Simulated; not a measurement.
input.yaml

```yaml
crystal:
  lattice:
    - [1.7779627791, 0.0, 0.0]
    - [0.0, 1.7779627791, 0.0]
    - [0.0, 0.0, 1.7779627791]
  atoms:
    - { symbol: C, position: [0.0, 0.0, 0.0] }
hamiltonian:
  xc: rpbe
  pseudopotentials:
    kind: paw
    paw:
      C: "pseudopotentials/C.paw"
basis:
  ecutwfc: 420
  fft_grid_basis: typed
kpoints:
  mp_grid: { grid: [29, 29, 29], shift: [0, 0, 0] }
magnetization:
  spin_polarized: false
scf:
  occupations: { method: fermi_dirac, width: 0.1 }
```

Terminal output

```
Engine: dft, aarch64-unknown-linux-gnu
Pseudopotentials: kind: paw
Pseudopotential: C, paw, valence charge 4, recommended cutoff 420 eV (normal) 
Functional definition: RPBE
  parameter kappa = 0.804
  parameter beta = 0.06672455060314922
  exchange = rpbe_x(kappa = kappa, mu = beta*pi^2/3)
  correlation = pbe_c(beta = beta)
Crystal: 1 atoms, lattice volume = 5.620 Å³
Basis set: ecut = 420 eV, 93 PW (Γ)
Bands: 6, of which v1, the nominal top of the filled ones, is band 2 counted from 1 (1 counted from 0)
Symmetry: 48 space group operations
Space group: Pm-3m (ITA 221), of the structure as read, at distance tolerance 1.8e-5 Å
k-points: 680 of 24389
Non-local potential: C, projectors of the file, l = 0: 2, l = 1: 2, l = 2: 1
PAW form: soft (Blöchl's): semilocal exchange-correlation on the pseudo side does not see the compensation charge
PAW frozen core: C, regenerated for the run's functional, and the local potential with it (the file was generated under x = pbe(κ = 0.804, μ = 0.2195149727645171), c = pbe(β = 0.06672455060314922))
PAW one-centre angular grid: C, 110 points (default); XC on 64 Gauss nodes
Initial density: superposition of atomic densities (neutral atoms: chi_scale 0, normalization atom), corrected by the library's trained network
Initial wavefunctions: pseudopotential atomic-orbital guess
Functional: x = rpbe, c = pbe(β = 0.06672455060314922)
SCF iter   1: F=—  HF=-249.437044 eV  |F-HF|=—  |Δ(HF+E_count)|=         —  Δρ=6.02e-3  dr2=4.15e-4  ethr=1.77e-3  ⟨swp⟩=5.0  Hψ=31871  notcnv=0
SCF iter   2: F=—  HF=-249.437530 eV  |F-HF|=—  |Δ(HF+E_count)|=   4.86e-4  Δρ=3.10e-3  dr2=1.02e-4  ethr=1.04e-5  ⟨swp⟩=1.1  Hψ=9616  notcnv=0
SCF iter   3: F=—  HF=-249.437743 eV  |F-HF|=—  |Δ(HF+E_count)|=   2.14e-4  Δρ=1.63e-4  dr2=7.42e-7  ethr=2.56e-6  ⟨swp⟩=2.0  Hψ=5384  notcnv=0
SCF iter   4: F=—  HF=-249.437744 eV  |F-HF|=—  |Δ(HF+E_count)|=   2.61e-7  Δρ=3.83e-5  dr2=5.62e-8  ethr=1.86e-8  ⟨swp⟩=1.9  Hψ=5063  notcnv=0
iter 5 did not close the SCF: its close was put off for the readings that it lacked (scf_convergence_deferred on its scf_iter line)
SCF iter   5: F=-249.437744 eV  HF=-249.437744 eV  |F-HF|=6.58e-10  |Δ(HF+E_count)|=   1.09e-8  Δρ=6.54e-6  dr2=1.51e-9  ethr=1.41e-9  ⟨swp⟩=2.7  Hψ=5406  notcnv=0
SCF iter   6: F=-249.437744 eV  HF=-249.437744 eV  |F-HF|=6.22e-12  |Δ(HF+E_count)|=  5.27e-10  Δρ=6.39e-7  dr2=1.43e-11  ethr=3.77e-11  ⟨swp⟩=1.0  Hψ=11212  notcnv=0
SCF 1 converged in 6 iterations: F = -249.437744 eV  dr2 = 1.43e-11
SCF converged after 6 iterations
Free energy (F): -249.437744 eV
Harris-Foulkes:  -249.437744 eV  (|F-HF|=6.22e-12)
Internal energy: -249.427765 eV  (E = F + TS)
E sigma→0 (E₀):  -249.432754 eV
Entropy (-TS):   -0.009978 eV (-9.978 meV/atom)
Fermi energy:    14.474632 eV
--- Per-component energies (eV) ---
  E_band       = 23.153571
  E_kinetic    = 86.831406
  E_local      = -37.237840  (includes V_loc(G=0)·N_el)
  E_nonlocal   = 26.267476
  E_hartree    = 5.858785
  E_xc         = -47.802612
  E_vxc        = -59.301033  (∫ρ·V_xc dr)
  E_paw        = -99.496950  (= ΣΔE_a)
  E_vpaw       = -5.124031  (= ΣTr[D̂ρ^β])
  E_aug_tail   = 0.000004  (compensation charges beyond the density's cutoff)
  E_ewald      = -183.833220
  E_core_change = -0.014814  (= ΣΔE_core)
  E_smearing   = -0.009978  (= −TS)
  E_closure    = 0.000000  (closes the sum)
  Σ components = -249.437744   (vs F -249.437744, Δ=0.00e0)
```

Cost: the run behind this took 1.9 s of wall time on 2 threads of Arm Neoverse V1. The host was shared with other jobs. The program was a development build.
